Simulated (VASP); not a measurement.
Runs of VASP 6.6.1 on LaSe. It takes space group Fm-3m (No. 225, cubic). Conventional cell: a = 5.800 Å, b = 5.800 Å, c = 5.800 Å, α = 90.00°, β = 90.00°, γ = 90.00°. La (site symmetry m-3m) is surrounded by 6 Se at 2.90 Å. Around Se (site symmetry m-3m) lie 6 La at 2.90 Å. The cell was built by a generator and needn't be a form met in nature.

| task | cell | cutoff (eV) | target pressure | gap on the mesh (eV) | pressure (GPa) |
| --- | --- | --- | --- | --- | --- |
| relaxation of cell and atoms | relaxed to 30 GPa | 600 | 30 GPa | none | 30.0 |
| single point | Fm-3m, 28.45 Å³/atom | 520 | - | none | -0.1 |
| single point | Pm-3m, 21.9 Å³/atom | 520 | - | none | 15.0 |
| single point | Fm-3m, 24.39 Å³/atom | 520 | - | none | (a) |
| relaxation of cell and atoms | relaxed to 15 GPa | 600 | 15 GPa | none | 15.0 |

Alike in all rows: level PBE; potentials or basis VASP PAW PBE potentials, release 64 (La, Se); no spin polarisation; k mesh 12 × 12 × 12; smearing gaussian 0.05 eV.

**Question.** Estimate the missing entries.

**Answer.** (a) 14.9.

Caveats: the cell is relaxed towards a set pressure, so the enthalpy falls and the energy may rise (some runs).

A k mesh can miss the band edges, and the runs leave out spin-orbit coupling on La, Se.

A gap of «none» marks a metal or a gap under the smearing width.

Wall time of the runs with 2 atoms in the input: PBE single point (3 runs), 21 to 46 s each; PBE cell relaxation (2 runs), 1.9 min each. They ran on one MPI rank of Intel Xeon 6975P-C (Granite Rapids). Launch command: `mpirun -np 1 vasp_std > vasp.out`. The times give a sense of scale, and aren't a controlled comparison. The hosts were shared, so the times are rough.
